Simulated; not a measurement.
LiSnBr3 in 3 trial structures

LiSnBr3 was placed in 3 structures, borrowed from other compounds or built from prototypes, and relaxed with PBEsol and then r2SCAN+rVV10, symmetry kept. Energies are static, from a final single point; gaps are the least over its mesh and special points. The cells were built from prototypes, so some may not be known phases; spin polarisation is off.

```csv
start,ends in,volume (Å³/atom),"energy, r2SCAN+rVV10 (meV/atom)","gap, r2SCAN+rVV10 (eV)",shaken (PBEsol)
KVCl3 type (No. 194),P6_3/mmc,36.01,322,2.05,not tested
NaNbO3 type (No. 148),R-3,28.96,0,2.92,not tested
KZnF3 type (No. 221),Pm-3m,38.19,311,0.46,not tested
```
Energies count from the lowest cell; the last column tells what a randomly displaced small cell does when relaxed without symmetry, which tests only the distortions that fit it.

Of the symmetric cells the lowest is the one started from NaNbO3 type (No. 148), which ends in R-3 (No. 148), 311 meV an atom below the next (KZnF3 type (No. 221)). Other structures, not tried here, could lie lower.

The cells in order of energy (the first three):
- NaNbO3 type (No. 148): R-3, 28.96 Å³ an atom. Li is surrounded by 6 Br at 2.70–2.83 Å; Sn is surrounded by 6 Br at 2.95–2.99 Å; Br is surrounded by 2 Li at 2.70–2.83 Å and 2 Sn at 2.95–2.99 Å.
- KZnF3 type (No. 221): Pm-3m, 38.19 Å³ an atom. Li is surrounded by 12 Br at 4.07 Å; Sn is surrounded by 6 Br at 2.88 Å; Br is surrounded by 2 Sn at 2.88 Å and 4 Li at 4.07 Å.
- KVCl3 type (No. 194): P6_3/mmc, 36.01 Å³ an atom. Li has 6 Br at 3.79 Å; Sn has 6 Br at 2.94 Å; Br has 2 Sn at 2.94 Å and 2 Li at 3.79 Å.

The lowest symmetric cell:
```
Li Sn Br
1.0
     3.59470    2.07540    6.46945
    -3.59470    2.07540    6.46945
     0.00000   -4.15081    6.46945
Li Sn Br
2 2 6
Direct
  0.65412 0.65412 0.65412
  0.34588 0.34588 0.34588
  0.84620 0.84620 0.84620
  0.15380 0.15380 0.15380
  0.06400 0.72243 0.44964
  0.72243 0.44964 0.06400
  0.44964 0.06400 0.72243
  0.93600 0.27757 0.55036
  0.27757 0.55036 0.93600
  0.55036 0.93600 0.27757
```

No spin-orbit coupling is included; it can move band edges with weight on the heavy atoms by tenths of an eV.

Wall time of the runs with 5 to 10 atoms in the input: r2SCAN+rVV10 single point (3 runs), 15 to 36 s each; PBEsol relaxation (3 runs), 20 to 51 s each; r2SCAN+rVV10 relaxation (3 runs), 42 to 99 s each. They ran on 2 to 4 threads of various Arm Neoverse and Intel Xeon processors. Launch command of the longest: `dft run input.yaml --threads 4 --pin off --max-ram 4608MiB --backend cpu --events-out ev --progress --plain --runs-dir out`. Each time covers all that its run computed. The hosts were shared with other jobs. The program was a development build.
